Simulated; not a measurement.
## Competing defect configurations in β-Si3N4, charge +2

Calculated with an electronic-structure code (density functional theory, PAW, plane waves); no spin–orbit coupling unless a column names it. Supercell Si19N24, charge +2, a = 7.625 Å, b = 7.625 Å, c = 8.731 Å, α = 90.00°, β = 90.00°, γ = 120.00°, the single k point (¼, ¼, ¼) without its symmetry partners. All starts hold the same atoms, so total energies compare directly. Each was relaxed with PBEsol in a fixed cell; other functionals are single points on PBEsol atoms.

Starts (places in fractions of the cell):
- start 1: Si started in the widest void at (0.068, 0.075, 0.448)
- start 2: Si started at a second open point at (0.879, 0.486, 0.417)

Question: Which start is likely to end lowest, and by about how much?

Answer: PBEsol: start 1, by 3.06 eV over the next; HSE06: start 1, by 2.99 eV over the next.

| start | PBEsol energy above the lowest (eV) | HSE06 energy above the lowest (eV) | moment (μB; PBEsol, HSE06) | nearest atoms at the end (Å) |
| --- | --- | --- | --- | --- |
| start 1 | 0.00 | 0.00 | 0 (no spin) | N 2.08, N 2.08, N 2.49, N 2.55 |
| start 2 | 3.06 | 2.99 | 0 (no spin) | N 1.77, N 1.77, N 1.81, Si 2.36 |

The functionals agree on the lowest. By HSE06 the Boltzmann weight of the second against the lowest is about 9e-16 at 1000 K, before site counts and vibrations. Two or more spare electrons ran without spin, so states with unpaired spins weren't tried; where they sit decides much of these differences.

Nearest atoms count from the first placed atom, else from the first vacant site. Each end is a point of small forces, not tested as a minimum, and a lower structure may exist that no start reached.

Timing: 4 timed runs behind this (inputs of 43 atoms) took 4.5 to 44 s of wall time each, on 7 to 8 threads of Arm Neoverse V2, plus one NVIDIA GB200 GPU for 2 of the runs. For example: PBEsol relaxation, 4.5 s on one NVIDIA GB200 GPU, with 8 threads; HSE06 single point (2 runs), 4.8 to 44 s each on 7 to 8 threads, plus one NVIDIA GB200 GPU for one of the runs. The times give a sense of scale, and aren't a controlled comparison. The hosts were shared, and the program was a development build.
